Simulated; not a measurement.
Level of theory: DFT PBE, scalar-relativistic, plane waves, PAW. All cells share a 420 eV cutoff and Γ-centred k meshes spaced about 0.3 Å⁻¹ or finer (0.25 for metals, 2π included). No spin polarisation.

Temperature and zero-point effects are left out.

Two forms of In₂GeO₃ were relaxed alike.

A. Space group Cmcm (No. 63), orthorhombic, a = 14.398 Å, b = 5.154 Å, c = 5.455 Å. Around In lie 3 O at 2.45–2.47 Å; around Ge lie 1 O at 1.74 Å and 4 O at 1.94 Å; O on a site of symmetry m2m has 1 Ge at 1.74 Å and 2 In at 2.47 Å; O on a site of symmetry 2 is surrounded by 2 Ge at 1.94 Å, 2 In at 2.45 Å and 1 O at 2.45 Å.

B. Space group P-3m1 (No. 164), trigonal, a = 5.843 Å, c = 6.358 Å. In on a site of symmetry -3m is surrounded by 6 O at 2.29 Å; around In on a site of symmetry 3m lie 1 Ge at 2.92 Å, 6 O at 2.97 Å and 3 O at 3.24 Å; around In on a second site of symmetry -3m lie 6 O at 2.25 Å; around Ge lie 3 O at 1.89 Å and 1 In at 2.92 Å; O has 1 Ge at 1.89 Å, 2 In at 2.25–2.29 Å, 2 O at 2.80 Å, 2 In at 2.97 Å, 2 O at 3.04 Å and 1 In at 3.24 Å.

Task: Which form is favoured at zero pressure, and by what margin per atom?

Result: A is lower, by 43 meV/atom. A has space group Cmcm (No. 63), 16.9 Å³/atom and no gap on its mesh; B has space group P-3m1 (No. 164), 15.7 Å³/atom and a gap of 0.26 eV. The shortest distance is 1.74 Å (Ge–O) in A and 1.89 Å (Ge–O) in B. Both come from trial cells of a structure search, whose lowest cell (Cmc2_1, 18.4 Å³/atom) lies 58 meV/atom below the lower of the two.

Weakly bound directions are ill-defined at this level, which has no dispersion term (Cmcm), and this can change margins and order among such cells. Kohn–Sham gaps at this level usually fall short of measured ones. The zero gap of Cmcm may come from the functional, which often closes small gaps, or the cell may be a true semimetal. Small gaps are read on the mesh alone, and bands can cross between its points. Cells relaxed within their symmetry can be saddle points. Some candidate types were left out of the draw beforehand, so a known form may be missing.

Timing: 3 of the runs behind this (PBE cell relaxation; inputs of 12 atoms) took 2 to 8.4 min of wall time each, on one thread of Arm Neoverse V2. Launch command: `dft run input.yaml --threads 1 --pin off --max-ram 2560MiB --backend cpu --events-out ev --progress --plain --runs-dir out`. The hosts were shared, and the program was a development build.
